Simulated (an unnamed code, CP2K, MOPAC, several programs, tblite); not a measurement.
Energy against volume for an ordered 4-atom cell of Cd2SeO on the zincblende lattice (R3m), at fixed shape and fractional coordinates, computed by several methods (PBE and r2SCAN, where shown, with plane waves in the unnamed code); the cell shown is that of r2SCAN. With free coordinates or axes held, a curve is too stiff, and on another method's shape its minimum isn't the method's own volume. Space group R3m (No. 160), trigonal; a = 3.915 Å, c = 19.782 Å in the conventional setting, 21.88 Å³ an atom. Around O lie 4 Cd at 2.17–2.32 Å; around Se lie 4 Cd at 2.58–2.64 Å; around Cd lie 3 O at 2.32 Å and 1 Se at 2.64 Å; around Cd lie 1 O at 2.17 Å and 3 Se at 2.58 Å. Simulation only: spin-unpolarised, and no claim that this is the phase found in nature. Energies count from each curve's lowest point; fits are third-order Birch-Murnaghan.

Space group R3m:H (No. 160). a = 3.915 Å, b = 3.915 Å, c = 19.782 Å, α = 90.00°, β = 90.00°, γ = 120.00°
```tsv
atom	site	symmetry	x	y	z
O	3a	3m	0.6667	0.3333	0.3321
Se	3a	3m	0.3333	0.6667	0.1714
Cd	3a	3m	0.3333	0.6667	0.3047
Cd	3a	3m	0.0000	0.0000	0.1086
```

r2SCAN, on the shape of its own relaxed cell:
```csv
V (Å³/atom),E (meV/atom)
20.572,19.98
21.228,4.70
21.885,0.00
22.541,4.25
23.198,16.06
```
V₀ = 21.88 Å³ an atom and B₀ = 73 GPa.

GFN2-xTB (tblite), on the shape of the cell shown, as a cluster of 108 atoms at the zone centre:
```
V (Å³/atom)  E (meV/atom)
     19.258        100.25
     20.572         46.55
     21.885         14.56
     23.198          0.00
     24.511          0.12
```
V₀ = 23.84 Å³ an atom and B₀ = 29 GPa.

**Question.** GFN1-xTB (tblite), on the shape of the cell shown, as a cluster of 108 atoms at the zone centre, gives
```csv
V (Å³/atom),E (meV/atom)
19.258,190.66
20.572,94.42
21.885,36.70
23.198,7.54
24.511,0.00
```
What equilibrium volume and bulk modulus follow?

**Answer.** V₀ = 24.40 Å³ an atom and B₀ = 37 GPa. The lowest point lies at an end of the range, so the fit is barely bracketed.

**Question.** PM7 (MOPAC), on the shape of the cell shown, as a cluster of 108 atoms at the zone centre, gives
```tsv
V (Å³/atom)	E (meV/atom)
19.258	503.46
20.572	220.13
21.885	62.32
23.198	0.00
24.511	11.16
```
What equilibrium volume and bulk modulus follow?

**Answer.** V₀ = 23.62 Å³ an atom and B₀ = 147 GPa.

**Question.** PBE/DZVP (CP2K), on the shape of the cell shown, gives
```
V (Å³/atom)  E (meV/atom)
     19.258        164.20
     20.572         61.23
     21.885         11.54
     23.198          0.00
     24.511         15.95
```
What equilibrium volume and bulk modulus follow?

**Answer.** V₀ = 23.02 Å³ an atom and B₀ = 61 GPa.

Wall times, where recorded: r2SCAN single point in the unnamed code (5 runs, 4 atoms), 7 to 8.3 s each on 2 threads. They ran on AMD EPYC 7R13 (Zen 3). The hosts were shared with other jobs. The unnamed code was a development build.
